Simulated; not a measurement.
**Formation energy of NiO2 (CdI2-type structure)**

Computed with an electronic-structure code (plane waves, PAW, 420 eV cutoff): PBE, scalar-relativistic, collinear spin, Γ-centred 14×14×6 mesh, 0.05 eV Gaussian smearing; PAW files: the program's generated set soft_2.

This is a trial structure; measured cells of the compound in the Crystallography Open Database are in space group C2/m.

Symmetry: P-3m1, No. 164, trigonal system. Conventional cell: a = 2.821 Å, b = 2.821 Å, c = 5.355 Å, α = 90.00°, β = 90.00°, γ = 120.00°. Around Ni (site symmetry -3m) lie 6 O at 1.88 Å. O (site symmetry 3m) has 3 Ni at 1.88 Å as nearest neighbours. (Shells end 15 % past the nearest neighbour.)

The elements were computed in their standard states (gases as isolated molecules) with the same datasets, cutoff and functional. Absolute energies hang on the potentials; compare differences alone.

Energy of the relaxed cell (3 atoms, smearing extrapolated to zero): -6971.766 eV. Elements, in eV/atom: Ni -5839.721, O -564.968.

**Question.** What is the formation energy?

**Answer.** [-6971.766 − (1 × -5839.721 + 2 × -564.968)] / 3 = -0.70 eV/atom, or -68 kJ per mole of atoms.

The value is for 0 K, without zero-point energy and without any correction for the binding of gas molecules. Uncorrected semilocal values for oxides, chalcogenides and halides often miss by tenths of an eV an atom. A negative value shows stability against the elements alone, not against other compounds or structures.

The structure is built of weakly bound layers, and this functional has no dispersion term, so their spacing and all that hangs on it (volume, the soft elastic constants, low modes, dielectric constants) are poorly given.

Time and hardware: the run behind this (3 atoms in its input, 2 SCF iterations) took 27 s of wall time on 2 threads of Arm Neoverse V2, with a peak memory of 0.62 GiB. Launch command: `dft run input.yaml --threads 2 --pin off --max-ram 2662MiB --backend cpu --events-out ev --progress --plain --runs-dir out`. The host was shared, so the time is rough. The program was a development build.
